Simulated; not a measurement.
Level of theory: DFT PBE, scalar-relativistic, plane waves, PAW. Settings: cutoff 420 eV, Γ-centred meshes spaced at most about 0.3 Å⁻¹, and about 0.25 Å⁻¹ or finer for metals (2π included), Gaussian smearing. Spin is collinear.

Temperature and zero-point effects are left out.

Two relaxed structures of CrCoC4N4:

1. (parallel moments up to 2.1 μB)

```
CELL_PARAMETERS angstrom
5.74517 0.00000 0.00000
0.00000 5.74517 0.00000
0.00000 0.00000 5.74517
ATOMIC_POSITIONS crystal
Cr 0.00000 0.00000 0.00000
Co 0.50000 0.50000 0.50000
C 0.19188 0.19188 0.19188
C 0.19188 0.80812 0.80812
C 0.80812 0.19188 0.80812
C 0.80812 0.80812 0.19188
N 0.31053 0.31053 0.31053
N 0.31053 0.68947 0.68947
N 0.68947 0.31053 0.68947
N 0.68947 0.68947 0.31053
```

2. (opposed, unequal moments (Cr -1.8, Co +1.0 μB) on the magnetic atoms; signs in the order of the file − + 0 0 0 0 0 0 0 0)

```
CELL_PARAMETERS angstrom
5.62248 0.00000 0.00000
0.00000 5.62248 0.00000
0.00000 0.00000 5.62248
ATOMIC_POSITIONS crystal
Cr 0.50000 0.50000 0.50000
Co 0.00000 0.00000 0.00000
C 0.18699 0.18699 0.18699
C 0.18699 0.81301 0.81301
C 0.81301 0.18699 0.81301
C 0.81301 0.81301 0.18699
N 0.30963 0.30963 0.30963
N 0.30963 0.69037 0.69037
N 0.69037 0.30963 0.69037
N 0.69037 0.69037 0.30963
```

Question: Which placement of the atoms is lower in energy, and by how much?

Answer: Cell 2 is lower, by 128 meV/atom. The two share one framework of sites and differ in which element sits where. Cell 1 has space group P-43m (No. 215), 19.0 Å³/atom and no gap on its mesh; cell 2 has space group P-43m (No. 215), 17.8 Å³/atom and no gap. The shortest distance is 1.18 Å (C–N) in cell 1 and 1.19 Å (C–N) in cell 2. Their magnetic states differ too, which can make part of the margin. The denser one is the lower, and pressure would at first widen the difference. Even the lower one lies +0.37 eV/atom against the reference forms of the elements (uncorrected), so neither is stable at this level. In cell 1, around Cr lie 4 C at 1.91 Å; Co has 4 N at 1.89 Å; around C lie 1 N at 1.18 Å and 1 Cr at 1.91 Å; N has 1 C at 1.18 Å and 1 Co at 1.89 Å. In cell 2, Cr has 4 N at 1.85 Å; around Co lie 4 C at 1.82 Å; C has 1 N at 1.19 Å and 1 Co at 1.82 Å; N has 1 C at 1.19 Å and 1 Cr at 1.85 Å. Both come from invented guesses.

In such compounds of Co and Cr a zero gap at this level may well be an artefact, since no Hubbard U is applied. Another magnetic order may lie lower. Cells relaxed within their symmetry can be saddle points.
